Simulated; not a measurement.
**An added Be started as a split pair with a Pb atom in rocksalt PbS, 65 atoms, charge 0**

All numbers come from an electronic-structure code (PAW, plane waves, no spin–orbit coupling) at the single k point (¼, ¼, ¼) without its symmetry partners. The atoms were relaxed with PBEsol in a fixed cell; other functionals are single points on those atoms unless said otherwise. The valence top and gap of the host come from its small cell on a dense mesh, with the band extrema sought between the mesh points, lined up by the mean potential, PBEsol gap 0.19 eV, HSE06 gap 0.71 eV.

Cell: a = 11.800 Å, b = 11.800 Å, c = 11.800 Å, α = 90.00°, β = 90.00°, γ = 90.00°.

Nearest atoms after relaxation, from the placed atom (for vacancies from the middle of the vacant sites): S at 2.11 Å, S at 2.11 Å, S at 2.11 Å, Pb at 2.48 Å, Pb at 3.35 Å, Pb at 3.35 Å, Pb at 3.35 Å.

Chemical potentials μ are those of reference phases of the elements at zero temperature by the same functional (the usual solids, diamond for C, grey Sn, and the molecules H2, N2, O2, F2, Cl2, Br2 and S8).

| functional | E(defect) − E(host) − Σ nμ + q·E_VBM (eV) | monopole (eV) | alignment (eV) | formation energy at E_F = VBM (eV) | moment (μB) | wall time, shared host |
| --- | --- | --- | --- | --- | --- | --- |
| PBEsol | 1.46 | 0.00 | 0.00 | 1.46 | 0 (no spin) | 33 s on NVIDIA H100 (relaxation) |
| HSE06 | 1.66 | 0.00 | 0.00 | 1.66 | 0 (no spin) | 71 s on NVIDIA H100 |

HSE06 one-electron levels near the gap (the ten most localised at most), from the host's valence top:

```
level (eV)  spin  filling  atoms sharing it  element of the atom with most weight
      0.67  both     2.00              11.4                                    Pb
```

The charge may sit partly in a band of the host, at the cell's one k point and not at the band edge; then the formation energy is too high and the charge correction doesn't apply as it stands.

All elements are taken at their own reference at once; growth conditions shift these energies, within the limits that competing phases set.

One k point and a cell of this size can leave errors of several tenths of an eV in such numbers.
